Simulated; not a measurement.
## InBiO: stable or not

The cell was found from a structure generator's guess, not taken from experiment.

These are results of DFT PBE, scalar-relativistic, plane waves, PAW, not measurements. Plane waves to 420 eV, a 10×10×4 mesh through Γ for the 6-atom cell and 0.10 eV Gaussian smearing; no spin polarisation.

```cif
data_structure
_symmetry_space_group_name_H-M 'P4/nmm:1'
_symmetry_Int_Tables_number 129
_cell_length_a 4.1822
_cell_length_b 4.1822
_cell_length_c 8.8541
_cell_angle_alpha 90.000
_cell_angle_beta 90.000
_cell_angle_gamma 90.000
_cell_volume 154.87
loop_
_atom_site_label
_atom_site_type_symbol
_atom_site_symmetry_multiplicity
_atom_site_Wyckoff_symbol
_atom_site_fract_x
_atom_site_fract_y
_atom_site_fract_z
_atom_site_occupancy
In1 In 2 c 0.50000 0.00000 0.10042 1
Bi1 Bi 2 c 0.50000 0.00000 0.44024 1
O1 O 2 a 0.00000 0.00000 0.00000 1
```

The zero of energy is the elements' standard structures at the same level (O₂ as a molecule); no fitted shifts are applied.

Problem. These tests were run: energy against the elements; phonons on a 2×2×1 q mesh. What do they show?

Solution.

```tsv
test	result
energy against the elements	−0.75 eV/atom
phonons on a 2×2×1 q mesh	no imaginary mode on the mesh, but the interpolation dips to 22i cm⁻¹ between its points
```

It fails none of these tests outright. Other phases of the system weren't compared here, so this isn't yet thermodynamic stability. Undecided within the accuracy: phonons on a 2×2×1 q mesh.

Spin–orbit coupling, which can matter for Bi, is left out. The run for the phonons used a 10×10×4 k mesh and Fermi–Dirac smearing of 0.15 eV.

Wall times, where recorded: PBE single point (6 atoms), 5.6 s; PBE cell relaxation (3 runs, 6 atoms), 53 s to 15 min each; PBE phonon run, 31 min. They ran on one thread of Arm Neoverse V1. Launch command: `dft run input.yaml --threads 1 --pin off --max-ram 2560MiB --backend cpu --events-out ev --progress --plain --runs-dir out`. The times give a sense of scale, and aren't a controlled comparison. The hosts were shared, and the program was a development build.
